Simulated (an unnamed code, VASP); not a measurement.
## C (free graphene) in two plane-wave programs

One calculation is typed for both programs; each brings its own data sets. How far apart do they land? The cell is taken from a series of runs on this material, whose earlier steps may have relaxed, scaled, displaced or heated it; both programs get it as it stands.

Main program and level: unnamed code; plane waves, with VASP 6.6.1 beside it; HSE06.

## (1) Starting point

The cell holds 2 atoms: 2 C. Its edges and angles: a = 2.461 Å, b = 2.461 Å, c = 16.000 Å, α = 90.0°, β = 90.0°, γ = 120.0°. Vacuum lies along c.

Coordinates:

```xyz
2
Lattice="2.4610 0.0000 0.0000 -1.2305 2.1313 0.0000 0.0000 0.0000 16.0000" Properties=species:S:1:pos:R:3
C     0.0000    0.0000    8.0000
C     1.2305    0.7104    8.0000
```

## (2) VASP: single point, HSE06

With cell and atoms fixed, the geometry can't cause a difference; cores, projectors, grids and the points listed under the comparison can.

Lines of VASP's logs that name or quote its potential files are left out.

The run reads the wave functions of an earlier VASP run, which isn't shown here.

File INCAR:

```
SYSTEM = C
PREC = Accurate
ENCUT = 520
EDIFF = 1E-06
NELM = 100
ISMEAR = -1
SIGMA = 0.05
LREAL = .FALSE.
ALGO = Normal
LHFCALC = .TRUE.
AEXX = 0.25
GGA = PE
HFSCREEN = 0.208
LASPH = .TRUE.
NBANDS = 10
PRECFOCK = Fast
LORBIT = 11
LWAVE = .FALSE.
LCHARG = .FALSE.
KPAR = 8
ISIF = 2
LDIPOL = .TRUE.
IDIPOL = 3
DIPOL = 0.5 0.5 0.5
LVHAR = .TRUE.
```

File POSCAR:

```
C
1.0
    2.4610000000      0.0000000000      0.0000000000
   -1.2305000000      2.1312885187      0.0000000000
    0.0000000000      0.0000000000     16.0000000000
C
2
Direct
    0.0000000000      0.0000000000      0.5000000000
    0.6666666667      0.3333333333      0.5000000000
```

File KPOINTS:

```
Automatic mesh
0
Gamma
18 18 1
0 0 0
```

The projector-augmented-wave data sets are C (PBE family, release 64).

Run with:

```sh
$ mpirun -np 8 vasp_std
```

Numbers of over 12 decimals in the logs are rounded to 6 here.

What it wrote:

```text
[banner, memory and clock lines left out]
running    8 mpi-ranks, on    1 nodes
 distrk:  each k-point on    1 cores,    8 groups
 distr:  one band on    1 cores,    1 groups

 POSCAR found type information on POSCAR C
 POSCAR found :  1 types and       2 ions
|                                                                             |
|           W    W    AA    RRRRR   N    N  II  N    N   GGGG   !!!           |
|           W    W   A  A   R    R  NN   N  II  NN   N  G    G  !!!           |
|           W    W  A    A  R    R  N N  N  II  N N  N  G       !!!           |
|           W WW W  AAAAAA  RRRRR   N  N N  II  N  N N  G  GGG   !            |
|           WW  WW  A    A  R   R   N   NN  II  N   NN  G    G                |
|           W    W  A    A  R    R  N    N  II  N    N   GGGG   !!!           |
|                                                                             |
|     For optimal performance we recommend to set                             |
|       NCORE = 2 up to number-of-cores-per-socket                            |
|     NCORE specifies how many cores store one orbital (NPAR=cpu/NCORE).      |
|     This setting can greatly improve the performance of VASP for DFT.       |
|     The default, NCORE=1 might be grossly inefficient on modern             |
|     multi-core architectures or massively parallel machines. Do your        |
|     Unfortunately you need to use the default for GW and RPA                |
|     calculations (for HF NCORE is supported but not extensively tested      |
|     yet).                                                                   |
|                                                                             |

 LDA part: xc-table for (Slater+PW92), standard interpolation
 found WAVECAR, reading the header
 POSCAR, INCAR and KPOINTS ok, starting setup
 FFT: planning ... GRIDC
 FFT: planning ... GRID_SOFT
 FFT: planning ... GRID
 reading WAVECAR
 the WAVECAR file was read successfully
 initial charge from wavefunction
 entering main loop
       N       E                     dE             d eps       ncg     rms          rms(c)
DAV:   1    -0.211683148725E+02   -0.21168E+02   -0.24537E-01   826   0.390E+00    0.708E-01
DAV:   2    -0.211681121610E+02    0.20271E-03   -0.29826E-03   806   0.368E-01    0.446E-01
DAV:   3    -0.211673740028E+02    0.73816E-03   -0.71320E-04   872   0.180E-01    0.243E-01
DAV:   4    -0.211671869700E+02    0.18703E-03   -0.22552E-04   956   0.102E-01    0.129E-01
DAV:   5    -0.211671424039E+02    0.44566E-04   -0.52539E-05   908   0.498E-02    0.684E-02
DAV:   6    -0.211671347838E+02    0.76201E-05   -0.11985E-05   816   0.241E-02    0.369E-02
DAV:   7    -0.211671353103E+02   -0.52651E-06   -0.30209E-06   834   0.124E-02
   1 F= -.21167135E+02 E0= -.21166707E+02  d E =-.855737E-03
```

Parts of OUTCAR (step 2):

```text
ion  position               nearest neighbor table
   1  0.000  0.000  0.500-   2 1.42   2 1.42   2 1.42
   2  0.667  0.333  0.500-   1 1.42   1 1.42   1 1.42

  LATTYP: Found a hexagonal cell.
 ALAT       =     2.4610000000
 C/A-ratio  =     6.5014221861

 Subroutine GETGRP returns: Found 24 space group operations
 (whereof 12 operations were pure point group operations)

The static configuration has the point symmetry D_3h.
 The point group associated with its full space group is D_6h.

 Found     37 irreducible k-points:

   k-points           NKPTS =     37   k-points in BZ     NKDIM =    324   number of bands    NBANDS=     10

   dimension x,y,z NGX =    18 NGY =   18 NGZ =  120
   dimension x,y,z NGXF=    36 NGYF=   36 NGZF=  240

   ENCUT  =  520.0 eV  38.22 Ry    6.18 a.u.   4.58  4.58 29.75*2*pi/ulx,y,z

   NELECT =       8.0000    total number of electrons

 k-points in reciprocal lattice and weights: Automatic mesh
   0.00000000  0.00000000  0.00000000       0.003
   0.05555556  0.00000000  0.00000000       0.019
   0.11111111  0.00000000  0.00000000       0.019
   0.16666667  0.00000000  0.00000000       0.019
   0.22222222  0.00000000  0.00000000       0.019
   0.27777778  0.00000000  0.00000000       0.019
   0.33333333  0.00000000  0.00000000       0.019
   0.38888889  0.00000000  0.00000000       0.019
   0.44444444  0.00000000  0.00000000       0.019
[...]
0.33333333  0.27777778  0.00000000       0.037
   0.33333333  0.33333333  0.00000000       0.006

  exchange ACFDT corr.  =         0.00000000  see jH, gK, PRB 81, 115126

 dipolmoment           0.000000      0.000000     -0.000000 electrons x Angstroem

 average (electrostatic) potential at core
       1 -54.1106       2 -54.1106

 E-fermi :  -2.3985

 k-point     1 :       0.0000    0.0000    0.0000
  band No.  band energies     occupation
      1     -24.5159      2.00000
      2     -11.3034      2.00000
      3      -6.4183      2.00000
      4      -6.4183      2.00000
      5       1.1416      0.00000
      6       2.0090      0.00000
      7       2.3440      0.00000
      8       3.9973      0.00000
      9       4.7768      0.00000
    ...

 k-point     2 :       0.0556    0.0000    0.0000
  band No.  band energies     occupation
      1     -24.4360      2.00000
      2     -11.2053      2.00000
      3      -6.7403      2.00000
      4      -6.5859      2.00000
      5       1.2419      0.00000
      6       2.1099      0.00000
      7       2.4456      0.00000
      8       4.0978      0.00000
      9       4.8766      0.00000
    ...

 k-point     3 :       0.1111    0.0000    0.0000
  band No.  band energies     occupation
      1     -24.1969      2.00000
      2     -10.9116      2.00000
      3      -7.6283      2.00000
      4      -7.0333      2.00000
      5       1.5428      0.00000
      6       2.4123      0.00000
      7       2.7506      0.00000
      8       4.3990      0.00000
      9       5.1757      0.00000
    ...

  Total       -0.5518515     -0.5518515     -0.0333855     -0.0000000      0.0000000     -0.0000000
  in kB      -10.5355933    -10.5355933     -0.6373735     -0.0000000      0.0000000     -0.0000000
  external PRESSURE =      -7.2361867 kB  Pullay stress =       0.0000000 kB

  energy-cutoff  :      520.00
  volume of cell :       83.92
      direct lattice vectors                 reciprocal lattice vectors
     2.461000000  0.000000000  0.000000000     0.406338887  0.234599866  0.000000000
    -1.230500000  2.131288519  0.000000000     0.000000000  0.469199731  0.000000000
     0.000000000  0.000000000 16.000000000     0.000000000  0.000000000  0.062500000

 POSITION                                       TOTAL-FORCE (eV/Angst)
 -----------------------------------------------------------------------------------
      0.00000      0.00000      8.00000        -0.000000      0.000000      0.000000
      1.23050      0.71043      8.00000         0.000000     -0.000000      0.000000
 -----------------------------------------------------------------------------------
    total drift:                               -0.000000     -0.000000     -0.000002

  FREE ENERGIE OF THE ION-ELECTRON SYSTEM (eV)
  ---------------------------------------------------
  free  energy   TOTEN  =       -21.1671353103 eV

  energy  without entropy=      -21.1662795730  energy(sigma->0) =      -21.16670744

 vacuum level on the upper side and lower side of the slab         1.882         1.882

 total charge
# of ion       s       p       d       tot
------------------------------------------
    1        0.870   1.785   0.000   2.654
    2        0.870   1.785   0.000   2.654
--------------------------------------------------
tot          1.739   3.569   0.000   5.309

[... 3 further parts left out ...]
```

[end of part 1 of 2]

[Lines on the potential files, build, host, timing and source positions are cut from VASP's logs without a mark.]

[Logs are printed without paths, hosts, clocks, repeated set-up lines and the standing remarks that a program may print on its own settings, such as how far it seeks lower states.]

[Hosts, paths, dates, database ids (printed as entryN), source tags and the programs' standing remarks are cut or masked in the printed files.]

[VASP runs that did not converge can be left out without a line of their own.]
